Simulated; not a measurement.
Theory: DFT PBE, scalar-relativistic, plane waves, PAW. Settings: cutoff 420 eV, Γ-centred meshes spaced at most about 0.3 Å⁻¹, and about 0.25 Å⁻¹ or finer for metals (2π included), Gaussian smearing. No spin polarisation.

All energies are static (0 K, no zero-point motion).

Compare these two cells of Pt2C, each relaxed at this level.

1.

```
CELL_PARAMETERS angstrom
2.83030 0.00000 0.00000
0.00000 2.83030 0.00000
0.00000 0.00000 5.07335
ATOMIC_POSITIONS crystal
Pt 0.50000 0.00000 0.71632
Pt 0.00000 0.50000 0.28368
C 0.00000 0.00000 0.00000
```

2.

```
CELL_PARAMETERS angstrom
4.99986 0.00000 0.00000
0.00000 4.99986 0.00000
0.00000 0.00000 3.21547
ATOMIC_POSITIONS crystal
Pt 0.69678 0.30322 0.50000
Pt 0.30322 0.69678 0.50000
Pt 0.19678 0.19678 0.00000
Pt 0.80322 0.80322 0.00000
C 0.00000 0.00000 0.50000
C 0.50000 0.50000 0.00000
```

Problem. Which form is favoured at zero pressure, and by what margin per atom?

Solution. Cell 1 is lower, by 202 meV/atom. Cell 1 has space group P-4m2 (No. 115), 13.5 Å³/atom and no gap on its mesh; cell 2 has the anti-rutile type, space group P4_2/mnm (No. 136), 13.4 Å³/atom and no gap. Counting C atoms around Pt (those within 1.25 times the shortest such distance or 1.15 times the sum of covalent radii), cell 1 has Pt 2 and cell 2 has Pt 3. Even the lower one lies +0.48 eV/atom against the reference forms of the elements (uncorrected), so neither is stable at this level. In cell 1, Pt has 2 C at 2.02 Å and 8 Pt at 2.83–2.97 Å; around C lie 4 Pt at 2.02 Å. In cell 2, around Pt lie 3 C at 2.13–2.14 Å and 1 Pt at 2.78 Å; C is surrounded by 6 Pt at 2.13–2.14 Å. Both come from invented guesses.

Spin–orbit coupling, which can matter for Pt, is left out. Cells relaxed within their symmetry can be saddle points.
